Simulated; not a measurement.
All numbers below come from an electronic-structure code, DFT PBE, scalar-relativistic, plane waves, PAW. Settings: cutoff 420 eV, Γ-centred meshes spaced at most about 0.3 Å⁻¹, and about 0.25 Å⁻¹ or finer for metals (2π included), Gaussian smearing. No spin polarisation.

Each guess is relaxed in cell and atoms at zero pressure, on a coarse mesh first where it starts far from rest and then on a converged one. The steps can't lower the symmetry of the start, but it can rise. Energies are static (0 K, no zero-point motion).

Two unrelaxed guesses for SrB:

Guess 1.

Space group I4_1/amd:1 (No. 141). a = 4.986 Å, b = 4.986 Å, c = 9.971 Å, α = 90.00°, β = 90.00°, γ = 90.00°
```tsv
atom	site	symmetry	x	y	z
Sr	4b	-4m2	0.5000	0.0000	0.2500
B	4a	-4m2	0.0000	0.5000	0.2500
```

Guess 2.

Space group Cmcm (No. 63). a = 4.567 Å, b = 10.914 Å, c = 3.735 Å, α = 90.00°, β = 90.00°, γ = 90.00°
```json
{"atom": "Sr", "site": "4c", "symmetry": "m2m", "x": "0.5000", "y": "0.3599", "z": "0.7500"}
{"atom": "B", "site": "4c", "symmetry": "m2m", "x": "0.5000", "y": "0.0571", "z": "0.7500"}
```

**Question.** Do they relax into the same structure? If not, which is lower?

**Answer.** No. Guess 2 ends lower, by 1.27 eV/atom. Guess 1: I4_1/amd at 31.0 Å³/atom → I4_1/amd at 21.5 Å³/atom; Guess 2: Cmcm at 23.3 Å³/atom → Cmcm at 23.9 Å³/atom. Counting B atoms around Sr (those within 1.25 times the shortest such distance or 1.15 times the sum of covalent radii; a plus sign parts nearer from farther groups), the end of guess 1 has Sr 8 and the end of guess 2 has Sr 2+4. The end of guess 2 holds B–B chains (shortest 1.66 Å); in the end of guess 1 the shortest B–B distance is 3.22 Å. End of guess 1. Conventional cell: a = 4.196 Å, c = 9.777 Å. Around Sr lie 4 B at 2.97 Å, 4 B at 3.22 Å and 4 Sr at 3.22 Å; around B lie 4 Sr at 2.97 Å, 4 B at 3.22 Å and 4 Sr at 3.22 Å. End of guess 2. Conventional cell: a = 3.954 Å, b = 14.865 Å, c = 3.254 Å. Sr is surrounded by 2 B at 2.82 Å, 4 B at 3.07 Å and 2 Sr at 3.25 Å; B has 2 B at 1.66 Å, 2 Sr at 2.82 Å and 4 Sr at 3.07 Å.

Ends held by symmetry can be saddle points.
